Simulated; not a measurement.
# Ag2S: the cell at several levels of theory

An exercise on one series of results from a longer session: the logs are not shown, and one member is left open.

The runs shown are made with an electronic-structure code. PAW datasets, plane waves, zero pressure. All values are calculated for a non-magnetic cell, which may be hypothetical.

## The structure to begin with

This is the cell as the run starts from it, not yet at rest; its lengths are not the crystal's.

Space group Fm-3m (No. 225), cubic; conventional cell a = 5.864 Å, 16.80 Å³ an atom. Around S lie 8 Ag at 2.54 Å; around Ag lie 4 S at 2.54 Å.

Structure file:

```xyz
3
Lattice="0.0000 2.9320 2.9320 2.9320 0.0000 2.9320 2.9320 2.9320 0.0000" Properties=species:S:1:pos:R:3 pbc="T T T"
S     0.0000    0.0000    0.0000
Ag    1.4660    1.4660    1.4660
Ag    4.3980    4.3980    4.3980
```

Set-up of the first run:

The input, input.yaml:

```yaml
crystal:
  lattice:
    - [0.0, 2.931969419, 2.931969419]
    - [2.931969419, 0.0, 2.931969419]
    - [2.931969419, 2.931969419, 0.0]
  atoms:
    - { symbol: S, position: [0.0, 0.0, 0.0] }
    - { symbol: Ag, position: [0.25, 0.25, 0.25] }
    - { symbol: Ag, position: [0.75, 0.75, 0.75] }
kpoints:
  mp_grid: { grid: [8, 8, 8] }
hamiltonian:
  xc: pbe
scf:
  occupations: { method: fermi_dirac, width: 0.02 }
relax:
  f_tol: 0.005
  cell: {}
```

On the command line:

```sh
$ dft run input.yaml --threads 2 --pin off --max-ram 2211MiB --backend cpu --events-out ev --progress --plain --runs-dir out
```

Among the steps run: Relaxation with PBE; Relaxing with r2SCAN; Relaxing with PBEsol; Relaxing with LDA; Relaxation with HSE06.

One table of the session follows, with a row left open; its other results are not shown here.

```
 level  a (Å)  volume (Å³/atom)
   PBE  6.236            20.208
r2SCAN  6.193            19.797
PBEsol      ?                 ?
   LDA  6.014            18.130
 HSE06  6.229            20.143
```

**Question.** Estimate the row for PBEsol.

**Answer.** a (Å): 6.092; volume (Å³/atom): 18.844. In the column «a (Å)» it lies between LDA (6.014) and r2SCAN (6.193).

From the start to the first minimum the volume moved by +20.3 %. LDA gives the smallest cell and PBE the largest; they differ by 11.5 % in volume, a mean of 3.7 % in length. The meshes differ: PBE 8×8×8, r2SCAN 6×6×6, PBEsol 6×6×6, LDA 6×6×6, HSE06 4×4×4.

To keep in mind: Warnings in the runs' records: filled band counts differ across k points.

Wall-clock times with 3 atoms in the input: PBEsol relaxation, 5.8 s; LDA relaxation, 6.8 s; PBE relaxation, 8.4 s; r2SCAN relaxation, 14 s; HSE06 relaxation, 62 s. They ran on 2 threads of Arm Neoverse N1. Each time covers all that its run computed. The hosts were shared, and the program was a development build.
